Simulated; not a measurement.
**Structure optimisation: ruthenium, dhcp**

Level of theory: DFT, PBE, plane waves (420 eV) with PAW, scalar-relativistic.

k-point mesh 13×13×4, Fermi-Dirac smearing 0.1 eV, no spin polarisation. Cell and atoms relax.

Starting structure:

```
Ru
1.0
     2.67630    0.00000    0.00000
    -1.33815    2.31775    0.00000
     0.00000    0.00000    8.74081
Ru
4
Cartesian
  0.0000 0.0000 0.0000
  0.0000 0.0000 4.3704
  0.0000 1.5452 2.1852
  1.3382 0.7726 6.5556
```

**Question.** The pressure at the start is 6.6 GPa. By how much does the volume change?

**Answer.** From 13.55 to 13.84 Å³ per atom, 2.1 %. The final cell has a = 2.710 Å, c = 8.701 Å (c/a = 3.210).

**Question.** How much energy does the relaxation gain?

**Answer.** 9.3 meV per atom.

Run time: the PBE relaxation behind this (4 atoms in its input) took 36 s (wall time) on one thread of Intel Xeon Platinum 8259CL (Skylake/Cascade Lake). The host was shared, and the program was a development build.
